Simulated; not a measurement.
## Surface calculation: zincblende BN (110), 3 layers

The slab is cut from the zincblende crystal, which needn't be the stable phase, as relaxed on PAW files (5.88 Å³/atom), with 16 Å of vacuum and a dipole correction:

```xyz
6
Lattice="2.5524 0.0000 0.0000 0.0000 3.6096 0.0000 0.0000 0.0000 18.5524" Properties=species:S:1:pos:R:3 pbc="T T T"
B     0.6381    0.4512    8.0000
N     1.9143    3.1584    8.0000
B     1.9143    2.2560    9.2762
N     0.6381    1.3536    9.2762
B     0.6381    0.4512   10.5524
N     1.9143    3.1584   10.5524
```

Level of theory: DFT with r²SCAN, scalar-relativistic, in the program; a Γ-centred 10×7×1 k mesh, Fermi–Dirac smearing of 0.02 eV, no spin polarisation. LAPW: all electrons, basis error target 1 meV/atom; PAW: frozen-core files, cutoff 500 eV.

The bulk energy comes from a cell in the slab's orientation on a 10×7×10 mesh. The surface energy is (E(slab) − N·E(bulk))/2A at zero smearing, the mean of both faces; thin slabs carry quantum-size effects.

The PAW files were made under PBE.

Problem. As cut, the LAPW slab lies 5.804 eV above 6 atoms of bulk. What surface energy is that?

Solution. Over two faces of 9.21 Å² it is 315.0 meV/Å², and times 16.02 J/m² per eV/Å² that gives γ = 5.047 J/m².

Problem. What do relaxation and the other method give?

Solution. 

| method | γ as cut (J/m²) | γ relaxed (J/m²) |
| --- | --- | --- |
| LAPW | 5.047 | 3.243 |
| PAW | 5.048 | 3.240 |

Problem. How do the spacings between the planes relax?

Solution. From the bottom face up: d12 -5.3 % of 1.276 Å, d23 -5.3 % of 1.276 Å. The outer plane rumples by 0.197 Å.

Problem. Where do the band edges lie?

Solution. On the k mesh: gap 1.12 eV, valence top 6.51 eV below the vacuum level.

Problem. What changes if the images along the normal are cut off in place of the dipole correction?

Solution. LAPW then gives: gap 1.12 eV, valence top 6.51 eV below the vacuum level; PAW: gap 1.12 eV, valence top 6.51 eV below the vacuum level.

Problem. A 1s core hole is made on one atom of each kind in every 1×1 cell (PAW hole dataset, neutral cell, valence without spin). What does it cost by layer?

Solution. layer 1 189.92 eV, layer 2 191.79 eV. Shifts between layers mean more than the absolute values, and a whole layer of holes screens otherwise than one hole.

Timing: 9 timed runs behind this (inputs of 4 to 6 atoms) took 3.2 s to 2 min of wall time each (median 29 s), on 2 threads of Intel Xeon Platinum 8375C (Ice Lake). Launch command: `dft run input.yaml --threads 2 --pin off --max-ram 4096MiB --backend cpu --events-out ev --progress --plain --runs-dir out`. The hosts were shared with other jobs. The program was a development build.
